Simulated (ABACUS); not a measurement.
# CuO (F-43m) in ABACUS: further runs, part 2 of 2

ABACUS 3.10.1. The steps go on from the part before.

**3. Relaxation of cell and atoms, PBE, target pressure 5 GPa, at which the enthalpy is minimised**

INPUT

```
INPUT_PARAMETERS
suffix              CuO
calculation         cell-relax
basis_type          lcao
pseudo_dir          ./
orbital_dir         ./
symmetry            1
dft_functional      pbe
ecutwfc             100
pseudo_rcut         7
nspin               1
nbands              17
ks_solver           genelpa
smearing_method     fd
smearing_sigma      0.00367493
scf_thr             1e-07
scf_nmax            100
mixing_type         broyden
mixing_beta         0.7
cal_force           1
cal_stress          1
out_mul             1
relax_nmax          60
force_thr_ev        0.005
relax_method        cg
out_stru            1
stress_thr          1
press1              50
press2              50
press3              50
```

STRU

```
ATOMIC_SPECIES
Cu 63.5460 Cu.upf
O 15.9990 O.upf

NUMERICAL_ORBITAL
Cu_confined-atom_7au_3s2p2d1f.orb
O_confined-atom_6au_2s2p1d.orb

LATTICE_CONSTANT
1.8897261246

LATTICE_VECTORS
0.0000000000 2.3272527300 2.3272527300
2.3272527300 0.0000000000 2.3272527300
2.3272527300 2.3272527300 0.0000000000

ATOMIC_POSITIONS
Direct

Cu
0.0
1
0.0000000000 0.0000000000 0.0000000000 1 1 1

O
0.0
1
0.2500000000 0.2500000000 0.2500000000 1 1 1
```

KPT

```
K_POINTS
0
Gamma
7 7 7 0 0 0
```

Potentials or basis: PseudoDojo NC SR 0.4.1 PBE standard, DZP LCAO (the cutoffs set its grid).

On the command line:

```bash
$ OMP_NUM_THREADS=1 mpirun -np 4 abacus > log
```

running log:

```text
ABACUS v3.10.1

               Atomic-orbital Based Ab-initio Computation at UStc

 ------------------------------------------------------------------------------------

 READING GENERAL INFORMATION
                           global_out_dir = OUT.CuO/
                           global_in_card = INPUT
                               pseudo_dir = ./
                              orbital_dir = ./
                                    DSIZE = 4
                                    GSIZE = 1
[... 5 lines left out ...]

 READING ATOM TYPE 1
                               atom label = Cu
                      L=0, number of zeta = 3
                      L=1, number of zeta = 2
[... 250 lines left out ...]
             meshcell numbers in big cell = [ 5, 5, 5 ]
                        extended fft grid = [ 12, 12, 12 ]
                dimension of extened grid = [ 33, 33, 33 ]
                            UnitCellTotal = 125
              Atom number in sub-FFT-grid = 2
    Local orbitals number in sub-FFT-grid = 39
                                ParaV.nnr = 29598
                                 init_chg = atomic

 LCAO ALGORITHM --------------- ION=   1  ELEC=   1--------------------------------

 Density error is 0.0916437831499
----------------------------------------------------------
     Energy           Rydberg                 eV
----------------------------------------------------------
 E_KohnSham     -411.5554344190      -5599.4989509641
 E_Harris       -425.1898752510      -5785.0050353228
 E_Fermi        0.7625276190         10.3747205001
----------------------------------------------------------
[... 413 lines left out ...]
 Largest gradient in stress is 6.279862 kbar.
 Threshold is 1.000000 kbar.

 Relaxation is not converged yet!
Too many Brent steps, let's do next CG step
DIRECT COORDINATES
    atom                   x                   y                   z     mag                  vx                  vy                  vz
taud_Cu1            0.0000000000        0.0000000000        0.0000000000  0.0000        0.0000000000        0.0000000000        0.0000000000
taud_O1            0.2500000000        0.2500000000        0.2500000000  0.0000        0.0000000000        0.0000000000        0.0000000000

                          Volume (Bohr^3) = 148.044636
                             Volume (A^3) = 21.937925
[... 543 lines left out ...]
 Largest gradient in stress is 0.241131 kbar.
 Threshold is 1.000000 kbar.

 Relaxation is converged!

 --------------------------------------------
 !FINAL_ETOT_IS -5608.1343120297133282 eV
 --------------------------------------------
```

stdout:

```text
ABACUS v3.10.1

               Atomic-orbital Based Ab-initio Computation at UStc

%%%%%%%%%%%%%%%%%%%%%%%%%%%%%%%%%%%%%%%%%%%%%%%%%%%%%%%%%%%%%%%%%%%%%%%%%%%%%%%%%%%%%%%%%%%%%%%%%%%%%%%%%
 Warning: the number of valence electrons in pseudopotential > 11 for Cu: [Ar] 3d10 4s1
[... 218 lines left out ...]
        49.7588690724        -0.0000000000         0.0000000000
        -0.0000000000        49.7588690724        -0.0000000000
         0.0000000000        -0.0000000000        49.7588690724
----------------------------------------------------------------
 TOTAL-PRESSURE: 49.758869 KBAR

 ETOT DIFF (eV)       : -0.006352
 LARGEST GRAD (eV/A)  : 0.000000
```

mulliken.txt:

```text
 8
CALCULATE THE MULLIkEN ANALYSIS FOR EACH ATOM
 Total charge:	25
Decomposed Mulliken populations
[... 55 lines left out ...]
px                                     1             -0.0009
py                                     1             -0.0005
SUM OVER M                                           -0.0011
SUM OVER M+Zeta                                       4.6274

dz^2                                   0              0.0182
dxz                                    0              0.0106
dyz                                    0              0.0121
dx^2-y^2                               0              0.0133
dxy                                    0              0.0139
SUM OVER M                                            0.0681
SUM OVER M+Zeta                                       0.0681

SUM OVER M+Zeta+L                                     6.3842

Total Charge on atom:                  O              6.3842
```

Hardware: 4 MPI ranks of Intel Xeon Platinum 8259CL at 2.50GHz (Skylake/Cascade Lake), shared host.

What came out:

```yaml
Free_energy: -5608.1343 eV
Relaxed_volume: 11.26 Å³/atom
Relaxed_cell: a = 3.170 Å, b = 3.170 Å, c = 3.170 Å, α = 60.00°, β = 60.00°, γ = 60.00°
Space_group_after_relaxing_to_0.05_Å: F-43m (No. 216)
Energy_change_on_relaxing_the_enthalpy_is_what_falls: -23.0 meV/atom
Ionic_steps: 9
Pressure_after_relaxing: 5.0 GPa
Mulliken_charges: Cu +0.38; O -0.38 e
```

Step by step:
| step | energy change (eV) | largest force (eV/Å) | pressure (GPa) | volume (Å³) |
| --- | --- | --- | --- | --- |
| 1 | 0.0000 | 0.0000 | -8.94 | 25.21 |
| 2 | 0.0290 | 0.0000 | 15.11 | 21.29 |
| 3 | -0.0551 | 0.0000 | -2.10 | 23.67 |
| 4 | -0.0486 | 0.0000 | 4.37 | 22.60 |
| 5 | -0.0206 | 0.0000 | 9.36 | 21.94 |
| 6 | -0.0550 | 0.0000 | 2.39 | 22.90 |
| 7 | -0.0538 | 0.0000 | 2.89 | 22.82 |
| 8 | -0.0397 | 0.0000 | 6.27 | 22.34 |
| 9 | -0.0460 | 0.0000 | 4.98 | 22.52 |

Final structure:
```
Cu O
1.0
     0.00000    2.24124    2.24124
     2.24124    0.00000    2.24124
     2.24124    2.24124    0.00000
Cu O
1 1
Direct
  0.00000 0.00000 0.00000
  0.25000 0.25000 0.25000
```

Caveat: the atomic orbitals were generated for these runs and aren't a published set; Mulliken charges move with the basis; the basis of atomic orbitals isn't converged, which shifts pressures, moduli and gaps; the run has no spin polarisation.
